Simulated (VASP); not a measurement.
# KF, band gap: which settings are enough?

KF, Fm-3m (no. 225), 2 atoms in the cell. TB-mBJ; PAW potentials K_sv, F (PBE set). VASP 6.6.1.

Wanted: smallest gap over path and mesh within 0.02 eV; direct gap, path and mesh within 0.02 eV.

POSCAR:
```
KF
1.0
    0.0000000000      2.6718500000      2.6718500000
    2.6718500000      0.0000000000      2.6718500000
    2.6718500000      2.6718500000      0.0000000000
K F
1 1
Direct
    0.0000000000      0.0000000000      0.0000000000
    0.5000000000      0.5000000000      0.5000000000
```

The series start from ENCUT (eV): 520; k mesh: 6 x 6 x 6; Potential files: K_sv, F; PREC: Accurate; LASPH: yes; EDIFF (eV): 1e-6; mixing and start: Broyden, LMIXTAU. Each series keeps the choices made before it, and each single choice may use up half of a tolerance. Times cover all steps of a run.

## ENCUT (eV)

| ENCUT (eV) | Smallest gap over path and mesh (eV) | Direct gap, path and mesh (eV) | Time (s) |
|---|---|---|---|
| 300 | 10.854 | 10.855 | 19 |
| 350 | 10.364 | 10.364 | 10 |
| 400 | 10.231 | 10.231 | 16 |
| 450 | 10.200 | 10.200 | 19 |
| 520 | 10.212 | 10.212 | 19 |
| 600 | 10.212 | 10.212 | 27 |
| 700 | 10.196 | 10.196 | 32 |
| 800 | 10.191 | 10.191 | 28 |
| 900 | 10.178 | 10.178 | 42 |
| 1000 | 10.178 | 10.178 | 44 |
| 1200 (reference) | 10.177 | 10.177 | 80 |

Chosen: 900, the loosest value from which every tighter one stays within half of the tolerance.

## k mesh

| k mesh | Smallest gap over path and mesh (eV) | Direct gap, path and mesh (eV) | Time (s) |
|---|---|---|---|
| 4 x 4 x 4 | 10.178 | 10.178 | 37 |
| 6 x 6 x 6 | 10.178 | 10.178 | 42 |
| 8 x 8 x 8 | 10.178 | 10.178 | 58 |
| 10 x 10 x 10 (reference) | 10.178 | 10.178 | 74 |

Chosen: 4 x 4 x 4.

## Potential files

| Potential files | Smallest gap over path and mesh (eV) | Direct gap, path and mesh (eV) | Time (s) |
|---|---|---|---|
| K_pv, F | 10.039 | 10.039 | 58 |
| K_sv, F (reference) | 10.178 | 10.178 | 37 |

Chosen: K_sv, F; the one before it in the list is off by more than half of the tolerance.

## PREC

| PREC | Smallest gap over path and mesh (eV) | Direct gap, path and mesh (eV) | Time (s) |
|---|---|---|---|
| Low | 10.431 | 10.431 | 18 |
| Normal | 10.214 | 10.214 | 24 |
| Accurate (reference) | 10.178 | 10.178 | 37 |

Chosen: Accurate; the one before it in the list is off by more than half of the tolerance.

## LASPH

| LASPH | Smallest gap over path and mesh (eV) | Direct gap, path and mesh (eV) | Time (s) |
|---|---|---|---|
| no | 10.178 | 10.178 | 38 |
| yes (reference) | 10.178 | 10.178 | 37 |

Chosen: no.

## EDIFF (eV)

| EDIFF (eV) | Smallest gap over path and mesh (eV) | Direct gap, path and mesh (eV) | Time (s) |
|---|---|---|---|
| 0.001 | 10.176 | 10.177 | 22 |
| 0.0001 | 10.178 | 10.178 | 34 |
| 1e-5 | 10.178 | 10.178 | 33 |
| 1e-6 | 10.178 | 10.178 | 38 |
| 1e-7 (reference) | 10.178 | 10.178 | 44 |

Chosen: 0.001.

## Mixing and start

| Mixing and start | Smallest gap over path and mesh (eV) | Direct gap, path and mesh (eV) | Time (s) |
|---|---|---|---|
| Broyden, LMIXTAU | 10.176 | 10.177 | 22 |
| LMIXTAU off | 10.176 | 10.176 | 44 |
| IMIX 1, AMIX 0.2 | 10.167 | 10.167 | 57 |
| IMIX 1, AMIX 0.4 | 10.173 | 10.174 | 38 |
| AMIX 0.2 | 10.176 | 10.176 | 26 |
| ALGO Fast | 10.174 | 10.174 | 29 |

Chosen: Broyden, LMIXTAU; no other choice that stays within half of the tolerance saves 30 % of the time.

## All choices together

| Input | Smallest gap over path and mesh (eV) | Direct gap, path and mesh (eV) | Time (s) |
|---|---|---|---|
| program defaults, coarse mesh (naive) | 10.377 | 10.377 | 4.1 |
| chosen settings | 10.176 | 10.177 | 22 |
| reference settings throughout | 10.177 | 10.177 | 129 |

The tolerance is met.

## The input

INCAR.step1:
```
  PREC = Accurate
  ENCUT = 900
  EDIFF = 1E-5
  ISMEAR = 0
  SIGMA = 0.02
  LREAL = False
  LASPH = True
  GGA_COMPAT = False
  ALGO = Normal
  NELM = 150
  ISIF = 2
  LWAVE = True
  LCHARG = False
  GGA = PE
  NBANDS = 15
  KPAR = 4
```

INCAR.step2:
```
  PREC = Accurate
  ENCUT = 900
  EDIFF = 0.001
  ISMEAR = 0
  SIGMA = 0.02
  LREAL = False
  LASPH = False
  GGA_COMPAT = False
  ALGO = Normal
  NELM = 300
  ISIF = 0
  LWAVE = False
  LCHARG = False
  ISTART = 1
  METAGGA = MBJ
  NBANDS = 15
  LMIXTAU = True
  KPAR = 4
```

KPOINTS:
```
Automatic mesh
0
Gamma
  4 4 4
  0 0 0
```

KPOINTS_OPT:
```
path GXWKGLUWLK,UX
4
line-mode
reciprocal
 0.0000000000  0.0000000000  0.0000000000  G
 0.5000000000  0.0000000000  0.5000000000  X

 0.5000000000  0.0000000000  0.5000000000  X
 0.5000000000  0.2500000000  0.7500000000  W

 0.5000000000  0.2500000000  0.7500000000  W
 0.3750000000  0.3750000000  0.7500000000  K

 0.3750000000  0.3750000000  0.7500000000  K
 0.0000000000  0.0000000000  0.0000000000  G

 0.0000000000  0.0000000000  0.0000000000  G
 0.5000000000  0.5000000000  0.5000000000  L

 0.5000000000  0.5000000000  0.5000000000  L
 0.6250000000  0.2500000000  0.6250000000  U

 0.6250000000  0.2500000000  0.6250000000  U
 0.5000000000  0.2500000000  0.7500000000  W

 0.5000000000  0.2500000000  0.7500000000  W
 0.5000000000  0.5000000000  0.5000000000  L

 0.5000000000  0.5000000000  0.5000000000  L
 0.3750000000  0.3750000000  0.7500000000  K

 0.6250000000  0.2500000000  0.6250000000  U
 0.5000000000  0.0000000000  0.5000000000  X
```

Commands (each step's output is kept before the next begins):
```
cat potpaw_PBE.64/K_sv/POTCAR potpaw_PBE.64/F/POTCAR > POTCAR
cp INCAR.step1 INCAR
mpirun -np 4 vasp_std > vasp.out
cp INCAR.step2 INCAR
mpirun -np 4 vasp_std > vasp.out
```

Limits: With a threshold this loose another algorithm can end at slightly other gaps.

The chosen input took VASP 6.6.1 22 s on 4 cores (Intel Xeon 6975P-C (Granite Rapids)), a shared host.
